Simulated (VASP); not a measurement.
# LiF in VASP: further runs, part 2 of 3

VASP 6.6.1. The steps go on from the part before.

**3. Work function, HSE06**

Contents of POSCAR:

```
LiF                                     
1.0
    2.8666675000      0.0000000000      0.0000000000
    0.0000000000      2.8666675000      0.0000000000
    0.0000000000      0.0000000000     24.1352000000
  Li              F             
     6     6
Direct
     1.0000000000000000    0.0000000000000000    0.2914015122037627
     0.5000000000000000    0.5000000000000000    0.3733086047441293
     1.0000000000000000    1.0000000000000000    0.4580260910441164
     0.5000000000000000    0.5000000000000000    0.5419739089558836
     1.0000000000000000    1.0000000000000000    0.6266913952558709
     0.5000000000000000    0.5000000000000000    0.7085984877962375
     0.5000000000000000    0.5000000000000000    0.2886129847067593
     1.0000000000000000    0.0000000000000000    0.3738075726648440
     0.5000000000000000    0.5000000000000000    0.4578871951344471
     0.0000000000000000    0.0000000000000000    0.5421128048655527
     0.5000000000000000    0.5000000000000000    0.6261924273351559
     0.0000000000000000    0.0000000000000000    0.7113870152932408
```

Contents of INCAR.step1:

```
SYSTEM = LiF
PREC     = Accurate       ! precision mode
ENCUT    = 520            ! plane-wave cutoff, eV
EDIFF    = 1E-5           ! SCF threshold, eV
ISMEAR   = 0              ! smearing method
SIGMA    = 0.03           ! smearing width, eV
LREAL    = .False.        ! projectors in reciprocal space
LASPH    = .True.         ! aspherical terms in the spheres
NELM     = 80             ! most SCF steps
ALGO     = Normal         ! electronic algorithm
ISIF     = 2              ! what is computed and relaxed
LWAVE    = .True.         ! write WAVECAR
LDIPOL   = .True.       
IDIPOL   = 3            
DIPOL    = 0.5 0.5 0.500
GGA      = PE             ! functional
KPAR     = 8
```

Contents of INCAR.step2:

```
SYSTEM = LiF
PREC     = Accurate       ! precision mode
ENCUT    = 520            ! plane-wave cutoff, eV
EDIFF    = 1E-6           ! SCF threshold, eV
ISMEAR   = 0              ! smearing method
SIGMA    = 0.03           ! smearing width, eV
LREAL    = .False.        ! projectors in reciprocal space
LASPH    = .True.         ! aspherical terms in the spheres
NELM     = 80             ! most SCF steps
ALGO     = Normal         ! electronic algorithm
ISIF     = 2              ! what is computed and relaxed
LWAVE    = .False.        ! write WAVECAR
LCHARG   = .True.         ! write CHGCAR
LDIPOL   = .True.       
IDIPOL   = 3            
DIPOL    = 0.5 0.5 0.500
GGA      = PE             ! functional
LHFCALC  = .True.         ! exact exchange
HFSCREEN = 0.2            ! screening, 1/A
PRECFOCK = Fast         
LVHAR    = .True.       
LVACPOTAV= .True.       
ISTART   = 1            
KPAR     = 8
```

Contents of KPOINTS:

```
Automatic mesh
0
Gamma
  7 7 1
  0 0 0
```

Potentials or basis: VASP PAW PBE potentials, release 64 (Li_sv, F).

Launch:

```
cat potpaw_PBE.64/Li_sv/POTCAR potpaw_PBE.64/F/POTCAR > POTCAR
cp INCAR.step1 INCAR
mpirun -np 8 vasp_std > vasp.out
cp INCAR.step2 INCAR
mpirun -np 8 vasp_std > vasp.out
```

OUTCAR:

```text
SYSTEM = LiF
   PREC = Accurate
   ENCUT = 520
   EDIFF = 1E-6
   ISMEAR = 0
   LREAL = .False.
   LASPH = .True.
   NELM = 80
   ISIF = 2
   GGA = PE
   LHFCALC = .True.
   HFSCREEN = 0.2
   PRECFOCK = Fast
   ISTART = 1

 ion  position               nearest neighbor table
   1  0.000  0.000  0.291-   8 1.99   7 2.03   7 2.03   7 2.03   7 2.03
   2  0.500  0.500  0.373-   8 2.03   8 2.03   8 2.03   8 2.03   9 2.04   7 2.04
   3  0.000  0.000  0.458-   9 2.03   9 2.03   9 2.03   9 2.03  10 2.03   8 2.03
   4  0.500  0.500  0.542-  10 2.03  10 2.03  10 2.03  10 2.03   9 2.03  11 2.03
   5  0.000  0.000  0.627-  11 2.03  11 2.03  11 2.03  11 2.03  10 2.04  12 2.04
   6  0.500  0.500  0.709-  11 1.99  12 2.03  12 2.03  12 2.03  12 2.03
   7  0.500  0.500  0.289-   1 2.03   1 2.03   1 2.03   1 2.03   2 2.04
   8  0.000  0.000  0.374-   1 1.99   2 2.03   2 2.03   2 2.03   2 2.03   3 2.03
   9  0.500  0.500  0.458-   3 2.03   3 2.03   3 2.03   3 2.03   4 2.03   2 2.04
  10  0.000  0.000  0.542-   4 2.03   4 2.03   4 2.03   4 2.03   3 2.03   5 2.04
  11  0.500  0.500  0.626-   6 1.99   5 2.03   5 2.03   5 2.03   5 2.03   4 2.03
  12  0.000  0.000  0.711-   6 2.03   6 2.03   6 2.03   6 2.03   5 2.04

  LATTYP: Found a simple tetragonal cell.
 ALAT       =     2.8666675000
 C/A-ratio  =     8.4192533665

  Lattice vectors:

 A1 = (   2.8666675000,   0.0000000000,   0.0000000000)
 A2 = (   0.0000000000,   2.8666675000,   0.0000000000)
 A3 = (   0.0000000000,   0.0000000000,  24.1352000000)

Analysis of symmetry for initial positions (statically):
=====================================================================
 Subroutine PRICEL returns:
 Original cell was already a primitive cell.

 Routine SETGRP: Setting up the symmetry group for a
 simple tetragonal supercell.

 Subroutine GETGRP returns: Found 16 space group operations
 (whereof  8 operations were pure point group operations)
 out of a pool of 16 trial point group operations.

The static configuration has the point symmetry C_4v.
[... 163 lines left out ...]
 maximum number of plane-waves:      5393
 NGX is ok and might be reduce to    24
  NGX = 12; NGY = 12; NGZ =108

 number of electron      59.9999945 magnetization

 dipolmoment           0.000000      0.000000     -0.000000 electrons x Angstroem

 Free energy of the ion-electron system (eV)
  ---------------------------------------------------
  ext. energy  EPLUGINS =         0.00000000
  ---------------------------------------------------
  free energy    TOTEN  =       -68.04728385 eV

  energy without entropy =      -68.04728385  energy(sigma->0) =      -68.04728385

 E-fermi :  -5.7438     XC(G=0):  -4.6534

 val. band max:       -5.9642659122   @ k =   0.4286   0.0000   0.0000
 cond. band min:       2.5037892595   @ k =   0.0000   0.0000   0.0000
 fundamental gap:      8.4680551717
 Fermi energy:        -5.7437647238

 k-point     1 :       0.0000    0.0000    0.0000
  band No.  band energies     occupation
      1     -49.2616      2.00000
      2     -49.2615      2.00000
      3     -49.1850      2.00000
      4     -49.1669      2.00000
      5     -49.1473      2.00000
      6     -49.1304      2.00000
[... 389 lines left out ...]
     36      10.5252      0.00000
     37      10.7975      0.00000

------------------------ aborting loop because EDIFF is reached ----------------------------------------

  FORCE on cell =-STRESS in cart. coord.  units (eV):
  Direction    XX          YY          ZZ          XY          YZ          ZX
  --------------------------------------------------------------------------------------
  -------------------------------------------------------------------------------------
  Total       -2.9614849     -2.9614849     -1.4333277      0.0000000      0.0000000      0.0000000
  in kB      -23.9229406    -23.9229406    -11.5784524      0.0000000      0.0000000      0.0000000
  external PRESSURE =     -19.8081112 kB  Pullay stress =       0.0000000 kB

 VOLUME and BASIS-vectors are now :
 -----------------------------------------------------------------------------
  energy-cutoff  :      520.00
  volume of cell :      198.34
      direct lattice vectors                 reciprocal lattice vectors
     2.866667500  0.000000000  0.000000000     0.348837108  0.000000000  0.000000000
     0.000000000  2.866667500  0.000000000     0.000000000  0.348837108  0.000000000
     0.000000000  0.000000000 24.135200000     0.000000000  0.000000000  0.041433259

 POSITION                                       TOTAL-FORCE (eV/Angst)
 -----------------------------------------------------------------------------------
      0.00000      0.00000      7.03303        -0.000000     -0.000000      0.029863
      1.43333      1.43333      9.00988        -0.000000      0.000000     -0.013040
      0.00000      0.00000     11.05455        -0.000000     -0.000000     -0.010312
      1.43333      1.43333     13.08065        -0.000000     -0.000000      0.010312
      0.00000      0.00000     15.12532        -0.000000     -0.000000      0.013040
      1.43333      1.43333     17.10217        -0.000000      0.000000     -0.029863
      1.43333      1.43333      6.96573        -0.000000      0.000000      0.098248
      0.00000      0.00000      9.02192        -0.000000     -0.000000     -0.000443
      1.43333      1.43333     11.05120        -0.000000     -0.000000      0.003151
      0.00000      0.00000     13.08400         0.000000     -0.000000     -0.003151
      1.43333      1.43333     15.11328        -0.000000     -0.000000      0.000443
      0.00000      0.00000     17.16947        -0.000000     -0.000000     -0.098248
 -----------------------------------------------------------------------------------
    total drift:                                0.000000      0.000000      0.000000

  FREE ENERGIE OF THE ION-ELECTRON SYSTEM (eV)
  ---------------------------------------------------
  free  energy   TOTEN  =       -68.0472838510 eV

  energy  without entropy=      -68.0472838510  energy(sigma->0) =      -68.04728385

 vacuum level on the upper side and lower side of the slab         3.296         3.296
```

OUTCAR.step1:

```text
SYSTEM = LiF
   PREC = Accurate
   ENCUT = 520
   EDIFF = 1E-5
   ISMEAR = 0
   LREAL = .False.
   LASPH = .True.
[... 655 lines left out ...]
      1.43333      1.43333     15.11328         0.000000      0.000000      0.002439
      0.00000      0.00000     17.16947         0.000000      0.000000      0.007162
 -----------------------------------------------------------------------------------
    total drift:                                0.000000     -0.000000      0.000000

  FREE ENERGIE OF THE ION-ELECTRON SYSTEM (eV)
  ---------------------------------------------------
  free  energy   TOTEN  =       -57.5446147499 eV

  energy  without entropy=      -57.5446147499  energy(sigma->0) =      -57.54461475

 vacuum level on the upper side and lower side of the slab         3.125         3.125
```

OSZICAR.step1:

```text
N       E                     dE             d eps       ncg     rms          rms(c)
DAV:   1     0.650684422604E+03    0.65068E+03   -0.30345E+04   780   0.165E+03
DAV:   2     0.127107008581E+02   -0.63797E+03   -0.61663E+03   881   0.461E+02
DAV:   3    -0.473165727494E+02   -0.60027E+02   -0.59812E+02   894   0.142E+02
[... 13 lines left out ...]
DAV:  17    -0.575443326348E+02   -0.41653E-03   -0.25341E-04   768   0.128E-01    0.242E-02
DAV:  18    -0.575445356710E+02   -0.20304E-03   -0.11131E-04   789   0.677E-02    0.631E-03
DAV:  19    -0.575445886760E+02   -0.53005E-04   -0.65889E-06   598   0.185E-02    0.420E-03
DAV:  20    -0.575446111553E+02   -0.22479E-04   -0.38439E-06   600   0.130E-02    0.138E-03
DAV:  21    -0.575446147499E+02   -0.35946E-05   -0.97526E-07   640   0.637E-03
   1 F= -.57544615E+02 E0= -.57544615E+02  d E =-.103906E-14
```

Run time: 14 min. Hardware: 8 MPI ranks of Intel Xeon Platinum 8488C (Sapphire Rapids), shared host; peak memory 0.46 GiB.

What came out:

```
Free energy                            : -68.0473 eV
Largest force                          : 0.098 eV/Å
Band gap on the k mesh                 : 8.47 eV, indirect (least direct gap 8.59 eV)
Ionisation potential of the upper face : 9.26 eV
```

Forces in eV/Å, atoms in the order of the input:
```
Li   0.000  0.000  0.030
Li   0.000  0.000 -0.013
Li   0.000  0.000 -0.010
Li   0.000  0.000  0.010
Li   0.000  0.000  0.013
Li   0.000  0.000 -0.030
F    0.000  0.000  0.098
F    0.000  0.000  0.000
F    0.000  0.000  0.003
F    0.000  0.000 -0.003
F    0.000  0.000  0.000
F    0.000  0.000 -0.098
```

Levels at points of the mesh, in eV from the valence-band top:
| k point | band 27 | band 28 | band 29 | band 30 | band 31 | band 32 | band 33 | band 34 |
| --- | --- | --- | --- | --- | --- | --- | --- | --- |
| (0.00, 0.00, 0.00) | -0.15 | -0.15 | -0.12 | -0.12 | 8.47 | 8.64 | 9.49 | 10.67 |

Caveat: the cutoff is under 1.25 times the usual one of these potentials, so pressure, stress and relaxed cells hold a basis-set (Pulay) error; the PAW data sets were made with another functional, which shifts forces and pressure a little.

[end of part 2 of 3]
